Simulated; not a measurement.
Start of a relaxation of Ta3SiC2:

```xyz
6
Lattice="4.0819 0.0000 0.0000 -2.0410 3.5350 0.0000 0.0000 0.0000 6.5148" Properties=species:S:1:pos:R:3 pbc="T T T"
Ta    0.0000    0.0000    3.2574
Ta    0.0000    0.0000    1.5092
Ta    0.0000    0.0000    5.0056
Si    0.0000    0.0000    0.0000
C     0.0000    2.3567    0.0000
C     2.0410    1.1783    0.0000
```

Theory: DFT PBE, scalar-relativistic, plane waves, PAW. Cutoff 420 eV, Gaussian smearing, Γ-centred meshes. Cell and atoms relax first on a coarse mesh and then on a finer one. In between, the cell is made exact in the group found at 0.06 Å. In metals the finer mesh still leaves noise of several meV/atom or more. The steps can't lower the symmetry of their start. No spin polarisation.

A guess keeps its type if space group and coordination stay and the shape of the cell changes little (axis ratios within about 15 %, angles within 6°); the volume may change.

Q: Does it keep its structure type, or change into something else?

A: It doesn't keep its type. The symmetry stays P6/mmm (No. 191). The volume per atom grows by 3.8 %, from 15.7 to 16.3 Å³. The shortest distance goes from 1.51 Å (Ta–Si) to 1.89 Å (Si–C and C–C). The ratio c/a of the conventional cell changes by a factor of 2.02. Counting neighbours within 15 % of an atom's shortest distance, the start has C 6, Si 2, Ta 1/2 and the end C 6, Si 6, Ta 2. In detail, at the end around Ta on a site of symmetry 6/mmm lie 2 Ta at 2.65 Å and 6 Ta at 3.27 Å; around Si lie 6 C at 1.89 Å and 2 Ta at 2.63 Å; C has 3 C at 1.89 Å, 3 Si at 1.89 Å and 6 Ta at 3.24 Å; 1 more site not described.

```xyz
6
Lattice="3.2668 0.0000 0.0000 -1.6334 2.8291 0.0000 0.0000 0.0000 10.5567" Properties=species:S:1:pos:R:3 pbc="T T T"
Ta    0.0000    0.0000    5.2783
Ta    0.0000    0.0000    2.6319
Ta    0.0000    0.0000    7.9247
Si    0.0000    0.0000    0.0000
C     0.0000    1.8861    0.0000
C     1.6334    0.9430    0.0000
```

The zero of energy is the elements' standard structures at the same level; no fitted shifts are applied.

Q: At what energy does it end?

A: +2.25 eV/atom. The separate elements lie lower, so it is unstable against them.

The last run used a 12×12×4 mesh (in the run's order of axes) for its 6-atom cell and Gaussian smearing of 0.10 eV. Spin–orbit coupling, which can matter for Ta, is left out. The cell is a metal run without spin; a magnetic state may lie lower. The reference form of C is held partly by dispersion forces, which this level lacks. A structure relaxed within its symmetry needn't be a true minimum. Another cell of Ta3SiC2 relaxed alike, in P-3m1, lies 2.69 eV/atom lower, so this cell isn't the stable form at this level.

In counts of neighbours, a slash parts the counts of unlike sites.

Wall time of the runs with 6 atoms in the input, where recorded: PBE single point, 3.4 s; PBE cell relaxation (3 runs), 37 to 83 s each. They ran on one thread of Arm Neoverse V2. Launch command: `dft run input.yaml --threads 1 --pin off --max-ram 2560MiB --backend cpu --events-out ev --progress --plain --runs-dir out`. Each time covers all that its run computed. The hosts were shared, and the program was a development build.
